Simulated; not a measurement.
**Structure types of NbN compared at 26 GPa**

Structure types of NbN are relaxed in primitive cells with their symmetry kept at 26 GPa, on PAW files; LAPW relaxes the small cells further and takes the PAW cell for the others (marked *). The enthalpy is E + pV at zero temperature, without zero-point motion. Only the types listed were tried, and differences under about 5 meV/atom are mesh noise. The real phase may be another.

All numbers are PBE results (scalar-relativistic) from the program, with Fermi–Dirac smearing of 0.1 eV, no spin polarisation. Methods: LAPW: all electrons, basis error target 0.5 meV/atom; PAW: frozen-core files, cutoff 420 eV.

k meshes: rocksalt 16×16×16, CsCl 14×14×14, NiAs 11×11×6, zincblende 15×15×15.

```json
{"start type": "rocksalt", "ends as": "rocksalt, Fm-3m", "a, b, c (Å)": "4.317, 4.317, 4.317", "V (Å³/atom)": "10.05", "H − H(lowest), LAPW (meV/atom)": "3.0"}
{"start type": "CsCl", "ends as": "CsCl, Pm-3m", "a, b, c (Å)": "2.674, 2.674, 2.674", "V (Å³/atom)": "9.55", "H − H(lowest), LAPW (meV/atom)": "?"}
{"start type": "NiAs*", "ends as": "NiAs, P6_3/mmc", "a, b, c (Å)": "2.855, 2.855, 5.753", "V (Å³/atom)": "10.15", "H − H(lowest), LAPW (meV/atom)": "0.0"}
{"start type": "zincblende", "ends as": "zincblende, F-43m", "a, b, c (Å)": "4.618, 4.618, 4.618", "V (Å³/atom)": "12.31", "H − H(lowest), LAPW (meV/atom)": "?"}
```

Problem. Give the missing entry: row "zincblende", column "H − H(lowest), LAPW (meV/atom)".

Solution. 646.9.

Problem. Give the missing entry: row "CsCl", column "H − H(lowest), LAPW (meV/atom)".

Solution. 377.5.

Time and hardware: 8 timed runs behind this (inputs of 2 to 4 atoms) took 9.2 to 51 s of wall time each (median 35 s), on one thread of Intel Xeon Platinum 8488C (Sapphire Rapids). Launch command: `dft run input.yaml --threads 1 --pin off --max-ram 3584MiB --backend cpu --events-out ev --progress --plain --runs-dir out`. The hosts were shared, so the times are rough. The program was a development build.
